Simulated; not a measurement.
# WP (rocksalt): a single-point run

Aim: a sound single-point run of WP (rocksalt). The structure is shown as the input types it.

Computed with an electronic-structure code (DFT PBE, scalar-relativistic, plane waves, PAW, unless a step's input says otherwise).

3 further runs of the same task are left out: 1 that didn't finish, 2 set aside as unsound or not needed. Runs told in other sessions of the task aren't counted.

## (1) The system as given

It takes space group Fm-3m (No. 225, cubic). The conventional cell has a = 4.966 Å, b = 4.966 Å, c = 4.966 Å, α = 90.00°, β = 90.00°, γ = 90.00°. W (site symmetry m-3m) is surrounded by 6 P at 2.48 Å. Around P (site symmetry m-3m) lie 6 W at 2.48 Å.

As a file:

```cif
data_structure
_symmetry_space_group_name_H-M 'P 1'
_symmetry_Int_Tables_number 1
_cell_length_a 3.5113
_cell_length_b 3.5113
_cell_length_c 3.5113
_cell_angle_alpha 60.000
_cell_angle_beta 60.000
_cell_angle_gamma 60.000
_cell_volume 30.61
loop_
_atom_site_label
_atom_site_type_symbol
_atom_site_fract_x
_atom_site_fract_y
_atom_site_fract_z
_atom_site_occupancy
W1 W 0.50000 0.50000 0.50000 1
P1 P 0.00000 0.00000 0.00000 1
```

## (2) The calculation

File input.yaml:

```yaml
crystal:
  lattice:
    - [0.0, 2.4828567913, 2.4828567913]
    - [2.4828567913, 0.0, 2.4828567913]
    - [2.4828567913, 2.4828567913, 0.0]
  atoms:
    - { symbol: W, position: [0.5, 0.5, 0.5] }
    - { symbol: P, position: [0.0, 0.0, 0.0] }
basis:
  ecutwfc: 420
  ecutrho_ratio: 4
kpoints:
  mp_grid: { grid: [12, 12, 12] }
hamiltonian:
  xc: pbe
scf:
  occupations: { method: gaussian, width: 5.0 }
  max_iter: 50
output:
  forces: true
  stress: true
```

On the command line:

```bash
> dft run input.yaml --threads 2 --pin off --max-ram 2662MiB --backend cpu --events-out ev --progress --plain --runs-dir out
```

Q: Will this input give a usable result? If not, why, and what should change?

The run converged and reported no error. It gives a pressure of 43 GPa, which is large; a structure far from rest gives such values too, whatever the setting.

The suspect setting: scf.occupations.width is 5.0. The width is far wider than usual, so occupations near the Fermi level are blurred and the entropy term grows.

To check: set scf.occupations.width to 0.05.

Timing: of two timed runs behind this (inputs of 2 atoms), the shorter took 0.91 s of wall time and the longer 1.1 s, on 2 threads of Arm Neoverse V2. For example: PBE single point, 0.91 s. The hosts were shared with other jobs. The program was a development build.
